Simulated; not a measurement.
## Sn started on a Hf site next to a Hf vacancy in orthorhombic Pca2_1 HfO2, 95 atoms, charge +1

Method: DFT, PBEsol, PAW, plane waves.

Command:

```sh
dft run in.yaml --threads 8 --pin off --max-ram 118750MiB --runs-dir r --events-out ev --progress --plain --backend cuda --devices 0, --max-vram 170GiB
```

The input less its lattice and atoms (starting moments on atoms near the defect: 1 μB in all):

```yaml
crystal:
  symmetry: { detect: false }
kpoints:
  mp_grid: { grid: [1, 1, 1], shift: [0.25, 0.25, 0.25] }
hamiltonian:
  xc: pbesol
total_charge: 1
magnetization:
  spin_polarized: true
  initial_magnetization: 1
  spin_locking: { lock_magnetization: hard }
scf:
  occupations: { method: fermi_dirac, width: 0.01 }
relax:
  f_tol: 0.03
  max_steps: 80
  escape_saddle: false
  adjacent_minimum: "off"
output:
  forces: true
  eigenvalues: true
  populations: true
  charged_corrections: { epsilon: 28 }
```

Start:

```xyz
95
Lattice="10.4566 0.0000 0.0000 0.0000 10.0346 0.0000 0.0000 0.0000 10.0831" Properties=species:S:1:pos:R:3 pbc="T T T"
Hf    0.1430    1.3417    1.2595
Hf    0.2016    1.3573    6.3000
Hf    0.1798    6.3724    1.2317
Hf    0.1791    6.3442    6.2948
Hf    5.4197    1.3293    1.2129
Hf    5.3838    1.3395    6.2879
Hf    5.4067    6.3737    1.2008
Hf    5.0340    3.6826    3.7869
Hf    5.0742    3.6676    8.8215
Hf    5.0725    8.6903    3.7290
Hf    5.0663    8.6908    8.8082
Hf   10.3033    3.6663    3.7507
Hf   10.2802    3.6387    8.8547
Hf   10.2880    8.7053    3.7606
Hf   10.2601    8.6733    8.7817
Hf    2.7745    3.6674    1.2564
Hf    2.7595    3.6756    6.2707
Hf    2.8115    8.6789    1.2406
Hf    2.7631    8.6818    6.3014
Hf    8.0281    3.6772    1.2293
Hf    8.0058    3.6984    6.2565
Hf    7.9929    8.6664    1.2331
Hf    7.9882    8.7040    6.3086
Hf    2.4674    1.3240    3.7975
Hf    2.4383    1.3465    8.8258
Hf    2.4596    6.3438    3.7731
Hf    2.4420    6.3880    8.7923
Hf    7.6181    1.3180    3.7463
Hf    7.6657    1.3010    8.8039
Hf    7.6753    6.3917    8.8536
Sn    5.4268    6.3852    6.2852
O     1.9168    0.3172    0.5500
O     1.9308    0.3822    5.5858
O     1.9319    5.3816    0.5246
O     1.9102    5.3449    5.6187
O     7.1442    0.3364    0.5301
O     7.1418    0.3829    5.5982
O     7.1316    5.4138    0.5484
O     7.1594    5.3832    5.5998
O     3.3413    4.6491    3.1031
O     3.2625    4.6351    8.0989
O     3.3226    9.6896    3.0893
O     3.2979    9.6680    8.1297
O     8.5403    4.7026    3.1128
O     8.4936    4.6762    8.1121
O     8.5598    9.6854    3.0669
O     8.5298    9.6427    8.1248
O     4.5281    4.6623    0.5353
O     4.5399    4.6407    5.6115
O     4.5486    9.6706    0.5859
O     4.5459    9.6652    5.6071
O     9.7975    4.6203    0.5413
O     9.8059    4.6721    5.5945
O     9.7279    9.6619    0.5539
O     9.7806    9.6753    5.6004
O     0.6959    0.3704    3.0691
O     0.6932    0.3407    8.0843
O     0.6551    5.3761    3.0857
O     0.7012    5.3751    8.0854
O     5.9150    0.3649    3.0621
O     5.9421    0.3849    8.1117
O     5.9210    5.3629    3.1069
O     5.8986    5.3621    8.1178
O     4.0332    2.3046    2.5136
O     3.9880    2.3077    7.5332
O     3.9697    7.3180    2.5438
O     3.9845    7.3484    7.5786
O     9.2448    2.3051    2.5179
O     9.2028    2.3035    7.5578
O     9.2198    7.3517    2.5086
O     9.2499    7.3119    7.5473
O     1.3716    2.7040    2.5159
O     1.4078    2.7421    7.5576
O     1.3947    7.7554    2.5239
O     1.4043    7.7242    7.5565
O     6.5990    2.7301    2.4805
O     6.6110    2.6986    7.5529
O     6.6061    7.7576    2.5384
O     6.6623    7.7463    7.5724
O     1.1853    2.7178    5.0315
O     1.2311    2.7173   10.0739
O     1.2104    7.7658    5.0107
O     1.2015    7.7276    0.0033
O     6.4441    2.6855    5.0717
O     6.4516    2.6915    0.0128
O     6.4181    7.6923    5.0255
O     6.4491    7.7342   10.0808
O     3.8189    2.2654    5.0698
O     3.8242    2.2953    0.0230
O     3.8420    7.3081    5.0539
O     3.8197    7.2894   10.0450
O     9.1127    2.2837    5.0117
O     9.0478    2.3140   10.0488
O     9.0050    7.2927    5.0536
O     9.0604    7.3444    0.0156
```

Steps:

| step | energy less the first (eV) | largest force component (eV/Å) |
| --- | --- | --- |
| start | 0.000 | 1.889 |
| 1 | -1.544 | 0.915 |
| 2 | -1.912 | 0.457 |
| 3 | -2.166 | 0.472 |
| 4 | -2.289 | 0.229 |
| 5 | -2.347 | 0.201 |
| 6 | -2.385 | 0.092 |
| 7 | -2.385 | 0.124 |
| 8 | -2.388 | 0.017 |
| 9 | -2.388 | 0.018 |

End:

```xyz
95
Lattice="10.4566 0.0000 0.0000 0.0000 10.0346 0.0000 0.0000 0.0000 10.0831" Properties=species:S:1:pos:R:3 pbc="T T T"
Hf    0.1682    1.3227    1.2427
Hf    0.1993    1.3400    6.2920
Hf    0.1599    6.3696    1.2256
Hf    0.1988    6.3770    6.2616
Hf    5.4146    1.3103    1.2648
Hf    5.4205    1.3372    6.2957
Hf    5.3950    6.3677    1.2076
Hf    5.0941    3.5875    3.7743
Hf    5.0309    3.5902    8.8174
Hf    5.0477    8.6827    3.7260
Hf    5.0395    8.7058    8.7999
Hf   10.3293    3.6957    3.8030
Hf   10.3166    3.6660    8.8475
Hf   10.2849    8.6810    3.6957
Hf   10.2645    8.6749    8.7898
Hf    2.7946    3.6606    1.2101
Hf    2.8025    3.6841    6.2913
Hf    2.7854    8.6791    1.2151
Hf    2.7756    8.7010    6.2698
Hf    7.9952    3.6912    1.1749
Hf    8.0643    3.6087    6.3791
Hf    8.0299    8.6248    1.2649
Hf    7.9743    8.6707    6.2458
Hf    2.4505    1.3484    3.7548
Hf    2.4312    1.3152    8.8018
Hf    2.4369    6.4130    3.7434
Hf    2.4323    6.3438    8.7967
Hf    7.6888    1.3600    3.7773
Hf    7.6747    1.2924    8.8452
Hf    7.6803    6.3302    8.7094
Sn    5.3474    6.3918    6.2640
O     1.9061    0.3584    0.5528
O     1.9263    0.3698    5.5798
O     1.9235    5.3654    0.5361
O     1.9168    5.3632    5.5612
O     7.1531    0.3341    0.5722
O     7.1659    0.3851    5.6044
O     7.1326    5.3789    0.5295
O     7.2108    5.5146    6.4104
O     3.3613    4.6824    3.0586
O     3.2972    4.6330    8.1066
O     3.2952    9.6827    3.0559
O     3.2787    9.6391    8.1254
O     8.4973    4.4182    3.0864
O     8.5319    4.5426    8.3018
O     8.5487    9.7320    3.0302
O     8.5124    9.6498    8.0878
O     4.5101    4.6565    0.4898
O     4.5779    4.6538    5.5973
O     4.5350    9.6637    0.5560
O     4.5378    9.6816    5.6146
O     9.7885    4.6322    0.5986
O     9.6950    4.6974    5.6097
O     9.7622    9.6759    0.5083
O     9.7441    9.6616    5.5735
O     0.6809    0.4083    3.0708
O     0.6854    0.3428    8.0994
O     0.6912    5.3965    3.0804
O     0.6808    5.3646    8.0929
O     5.8993    0.4167    3.1386
O     5.8936    0.3841    8.1352
O     5.6603    5.3363    2.9888
O     5.8526    5.3844    8.1799
O     3.9955    2.3047    2.4998
O     3.9849    2.2689    7.5454
O     3.9531    7.3152    2.4740
O     3.9821    7.3048    7.5152
O     9.2318    2.3600    2.5507
O     9.2446    2.2915    7.5704
O     9.3196    7.4178    2.4231
O     9.2128    7.3031    7.5209
O     1.4111    2.7509    2.5294
O     1.3937    2.6970    7.5549
O     1.4027    7.7473    2.4892
O     1.3774    7.7176    7.5319
O     6.6231    2.7042    2.5066
O     6.6141    2.6955    7.5894
O     6.4686    7.8578    2.4179
O     6.5438    7.8023    7.5429
O     1.2520    2.7235    5.0567
O     1.2412    2.6889    0.0058
O     1.2578    7.7506    5.0001
O     1.2249    7.7235   10.0502
O     6.5218    2.7775    5.0725
O     6.4393    2.6820    0.0044
O     6.4111    7.7660    5.0453
O     6.4786    7.7285   10.0271
O     3.8656    2.3161    5.0321
O     3.8379    2.2778   10.0674
O     3.8190    7.3507    4.9985
O     3.8419    7.3208   10.0385
O     9.1265    2.2713    5.0610
O     9.0779    2.2757    0.0122
O     9.1921    7.4502    5.0395
O     9.0643    7.2801   10.0214
```

The calculation finished and met its thresholds.

Time: 18 s of wall time on one NVIDIA GB200 with 8 processor threads, on a host shared with other runs; peak host memory 2.2 GiB.

Task: How much energy did the relaxation gain, and which atom moved most?

Result: 2.39 eV in 9 steps, from a start with small random displacements; atom 39 (O) moved 0.82 Å, the median atom 0.05 Å (drift of the whole cell removed).

The moment started at 1 μB and ended at 1.0 μB; no other spin state is shown. The program warned that the state may not be the lowest. The one k point has no symmetry partners, which can distort the end along one axis.
